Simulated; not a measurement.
Theory: DFT PBE, scalar-relativistic, plane waves, PAW. Several structures of NaBe₂ were relaxed, and the powder pattern of one of them was computed from 10° to 70° in 2θ (λ = 1.5406 Å; lines under 1 % are left out).

Cu Kα1 powder pattern (kinematic, no thermal factors).
| 2θ (°) | relative intensity |
| --- | --- |
| 17.24 | 17 |
| 32.21 | 100 |
| 34.89 | 46 |
| 40.76 | 13 |
| 40.87 | 59 |
| 44.56 | 20 |
| 47.52 | 5 |
| 47.79 | 18 |
| 50.92 | 5 |
| 51.17 | 3 |
| 53.44 | 2 |
| 54.71 | 10 |
| 54.80 | 17 |
| 60.29 | 4 |
| 60.52 | 16 |
| 64.58 | 6 |
| 67.40 | 10 |
| 68.84 | 9 |
| 69.33 | 4 |

Problem. Which structure gives it?
A.

```
Na Be
1.0
     0.00000    3.44131    3.44131
     3.44131    0.00000    3.44131
     3.44131    3.44131    0.00000
Na Be
2 4
Direct
  0.00000 0.00000 0.00000
  0.25000 0.25000 0.25000
  0.62500 0.62500 0.62500
  0.12500 0.62500 0.62500
  0.62500 0.62500 0.12500
  0.62500 0.12500 0.62500
```

B.

```
Na Be
1.0
     5.13924   -2.21175    0.00000
     5.13924    2.21175    0.00000
     0.00000    0.00000    3.80357
Na Be
2 4
Direct
  0.74601 0.25399 0.25000
  0.25399 0.74601 0.75000
  0.88357 0.63382 0.25000
  0.11643 0.36618 0.75000
  0.63382 0.88357 0.75000
  0.36618 0.11643 0.25000
```

C.

```
Na Be
1.0
     3.81479    0.00000    0.00000
    -1.90740    3.30371    0.00000
     0.00000    0.00000    4.12754
Na Be
1 2
Direct
  0.00000 0.00000 0.00000
  0.33333 0.66667 0.50000
  0.66667 0.33333 0.50000
```

Solution. B. Its strongest line, at 2θ = 32.21°, has d = λ/(2 sin θ) = 2.777 Å and is the (1 1 1) reflection of the conventional Cmcm cell with a = 10.278 Å, b = 4.424 Å, c = 3.804 Å. The others have their strongest lines at 43.6° (A); 34.8° (C).

The cells needn't be stable.
